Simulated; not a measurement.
A plane-wave DFT run (scalar-relativistic PAW potentials unless the input names others): input and command.

```yaml
crystal:
  lattice:
    - [4.4222430968, 0.0, 0.0]
    - [0.0, 4.4222430968, 0.0]
    - [0.0, 0.0, 6.0073089491]
  atoms:
    - { symbol: "Y", position: [0.0, 0.0, 0.0] }
    - { symbol: P, position: [0.5, 0.5, 0.5], spin: -2.13 }
    - { symbol: O, position: [0.5, 0.0, 0.0], spin: 0.53 }
    - { symbol: O, position: [0.0, 0.5, 0.0], spin: 0.53 }
    - { symbol: O, position: [0.0, 0.0, 0.3959144046], spin: 0.53 }
    - { symbol: O, position: [0.0, 0.0, 0.6040855954], spin: 0.53 }
basis:
  ecutwfc: 420
kpoints:
  mp_grid: { grid: [8, 8, 6] }
hamiltonian:
  xc: pbe
scf:
  occupations: { method: fermi_dirac, width: 0.3 }
  n_extra_bands: 0
  max_iter: 75
output:
  forces: true
  eigenvalues: true
  stress: true
magnetization:
  spin_polarized: true
```

```bash
dft run input.yaml --threads 1 --pin off --max-ram 2560MiB --backend cpu --events-out ev --progress --plain --runs-dir out
```

**Question.** What will the program do with this input?

**Answer.** The program refuses it, because of too few bands (scf.n_extra_bands: not typed → 0). Also changed, but not at fault: scf.occupations: {"method": "gaussian", "width": 0.1} → {"method": "fermi_dirac", "width": 0.3}. With the sound run's settings it is accepted.

Abridged log:
```
Error: inconsistent input (scf.n_extra_bands): n_bands = 20 cannot host the net starting moment |Σ_I m_I| = 0.0100 μB: with N_el = 40 the majority spin channel must hold (N_el + |M|)/2 = 20.0050 electrons at no more than one per band — at least 21 bands (20 bands cap the reachable moment at 2·n_bands − N_el = 0.0000 μB); raise scf.n_extra_bands until at least 21 bands are solved (omitted, it auto-derives to 32)
```